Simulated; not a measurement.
All numbers below come from DFT PBE, scalar-relativistic, plane waves, PAW. Settings: cutoff 420 eV, Γ-centred meshes spaced at most about 0.3 Å⁻¹, and about 0.25 Å⁻¹ or finer for metals (2π included), Gaussian smearing. No spin polarisation.

All energies are static (0 K, no zero-point motion).

Problem. Order these relaxed structures of Ta5Cu by energy, lowest first, with the energy over the lowest of them.
A.

```
Ta Cu
1.0
     2.78277    0.00000    0.00000
     0.00000    2.78277    0.00000
     0.00000    0.00000   13.51875
Ta Cu
5 1
Direct
  0.50000 0.50000 0.32097
  0.50000 0.50000 0.67903
  0.00000 0.00000 0.14724
  0.00000 0.00000 0.85276
  0.00000 0.00000 0.50000
  0.50000 0.50000 0.00000
```

B.

```
Ta Cu
1.0
     1.69125   -2.28248    0.00000
     1.69125    2.28248    0.00000
     0.00000    0.00000   27.00230
Ta Cu
10 2
Cartesian
  1.6912 1.1412 5.2573
  1.6912 -1.1412 2.9533
  1.6912 -1.1412 12.3216
  1.6912 1.1412 9.9686
  1.6912 -1.1412 7.6145
  1.6912 -1.1412 21.7450
  1.6912 1.1412 24.0490
  1.6912 1.1412 14.6807
  1.6912 1.1412 19.3878
  1.6912 -1.1412 17.0337
  1.6912 1.1412 0.8959
  1.6912 -1.1412 26.1064
```

Solution. B (0 meV/atom), A (71 meV/atom). Forms: B Cmme; A P4/mmm. Counting all near atoms (those within 1.25 times the shortest distance at each site; a plus sign parts nearer from farther groups; a slash parts the counts of unlike sites): B has Ta 12/8+6, Cu 12; A has Ta 12/4+8, Cu 12. Both come from invented guesses. The lowest form computed isn't among them: it has space group P4/nmm (No. 129), 17.3 Å³/atom and lies 33 meV/atom below the best shown. Even the lowest of the cells shown lies +0.05 eV/atom against the elements.

Spin–orbit coupling, which can matter for Ta, is left out. Cells relaxed within their symmetry can be saddle points. Some candidate types were left out of the draw beforehand, so a known form may be missing.
